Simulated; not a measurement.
Level of theory: DFT PBE, scalar-relativistic, plane waves, PAW, and for the lanthanide a 4f-in-core norm-conserving potential. Settings: cutoff 660 eV, Γ-centred meshes spaced at most about 0.3 Å⁻¹, and about 0.25 Å⁻¹ or finer for metals (2π included), Gaussian smearing. No spin polarisation in the final relaxations.

These are static total energies at zero pressure. All come from trial cells, and lower structures may exist.

Task: These unrelaxed guesses for NdS2 are each relaxed within their symmetry. Order them by the energy at which they end, lowest first.
A.

```
Nd S
1.0
     3.50318    0.00000    0.00000
     0.00000    3.50318    0.00000
     0.00000    0.00000    4.24063
Nd S
1 2
Direct
  0.50000 0.50000 0.50000
  0.50000 0.00000 0.00000
  0.00000 0.50000 0.00000
```

B.

```
Nd S
1.0
     4.48718    0.00000    0.00000
    -2.24359    3.88602    0.00000
     0.00000    0.00000    4.31925
Nd S
1 2
Direct
  0.00000 0.00000 0.00000
  0.33333 0.66667 0.50000
  0.66667 0.33333 0.50000
```

C.

```
Nd S
1.0
     5.60786    0.00000    0.00000
    -2.80393    4.85655    0.00000
     0.00000    0.00000    5.57073
Nd S
2 4
Cartesian
  0.0000 0.0000 1.3927
  0.0000 0.0000 4.1780
  0.0000 3.2377 5.2071
  2.8039 1.6189 2.4218
  2.8039 1.6189 0.3636
  0.0000 3.2377 3.1490
```

D.

```
Nd S
1.0
     1.90132    1.09773    6.41230
    -1.90132    1.09773    6.41230
     0.00000   -2.19546    6.41230
Nd S
1 2
Direct
  0.00000 0.00000 0.00000
  0.25000 0.25000 0.25000
  0.75000 0.75000 0.75000
```

Result: D (ends in Fm-3m, fluorite type, 0 meV/atom), A (ends in P4/mmm, 40 meV/atom), C (ends in P6_3/mmc, 139 meV/atom), B (ends in P6/mmm, 0.37 eV/atom).

No dispersion correction is applied, so the spacing and binding between layers, chains or molecules are poorly described (P6_3/mmc), and this can change margins and order among such cells. In Fm-3m, P4/mmm, P6/mmm an odd number of valence electrons (the lanthanide is held trivalent, its 4f shell in the core) allows no gap without spin; another valence of the lanthanide, a larger cell or a magnetic state could open one. A magnetic state wasn't ruled out in cells without spin, among them Fm-3m, P4/mmm. Cells relaxed within their symmetry can be saddle points. The part of the Crystallography Open Database at hand lists NdS2 in space groups No. 129, 227; no cell shown has one of them. Some structure types and database cells were kept out of the candidates from the start, so a known form may be missing.

The lanthanide is trivalent by construction, without f bands, f moments or other valences.

Time and hardware: 4 of the runs behind this (PBE cell relaxation; inputs of 3 to 6 atoms) took 2.3 to 4.3 min of wall time each, on one thread of Intel Xeon at 2.5 GHz (Skylake/Cascade Lake). Launch command: `dft run input.yaml --threads 1 --pin off --max-ram 2560MiB --backend cpu --events-out ev --progress --plain --runs-dir out`. The hosts were shared with other jobs. The program was a development build.
